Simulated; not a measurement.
SnGe$_{2}$Se$_{3}$ (P2_1/m) at 2 levels of theory

One geometry, relaxed with PBE; plane waves with PAW potentials, scalar-relativistic. No spin polarisation. Gaps are the least over mesh and band path; pressure is positive in compression.

```cif
data_structure
_symmetry_space_group_name_H-M 'P2_1/m'
_symmetry_Int_Tables_number 11
_cell_length_a 8.5632
_cell_length_b 4.1391
_cell_length_c 8.6353
_cell_angle_alpha 90.000
_cell_angle_beta 92.193
_cell_angle_gamma 90.000
_cell_volume 305.84
loop_
_atom_site_label
_atom_site_type_symbol
_atom_site_symmetry_multiplicity
_atom_site_Wyckoff_symbol
_atom_site_fract_x
_atom_site_fract_y
_atom_site_fract_z
_atom_site_occupancy
Sn1 Sn 2 e 0.95766 0.25000 0.79565 1
Ge1 Ge 2 e 0.64585 0.25000 0.15596 1
Ge2 Ge 2 e 0.31755 0.25000 0.47563 1
Se1 Se 2 e 0.85234 0.25000 0.37274 1
Se2 Se 2 e 0.20176 0.25000 0.01180 1
Se3 Se 2 e 0.52572 0.25000 0.68951 1
```

```
level  cutoff (eV)  k mesh  gap (eV)  pressure (GPa)
  PBE          420   4×8×4      0.51             0.0
```

**Question.** What comes out on the same cell with LDA?

**Answer.**
```csv
level,cutoff (eV),k mesh,gap (eV),pressure (GPa)
LDA,420,4×8×4,0.45,-4.2
```

The cell holds layers, chains or molecules and no dispersion correction was added, so their binding is poorly described.

The cell was found from a structure generator's guess, not taken from experiment.

Wall-clock times with 12 atoms in the input, where recorded: PBE cell relaxation, 2.7 min; LDA single point, 6.6 min; PBE single point, 6.7 min. They ran on one thread of AMD EPYC 7R43 (Zen 3). Launch command: `dft run input.yaml --threads 1 --pin off --max-ram 2560MiB --backend cpu --events-out ev --progress --plain --runs-dir out`. Each time covers all that its run computed. The hosts were shared with other jobs. The program was a development build.
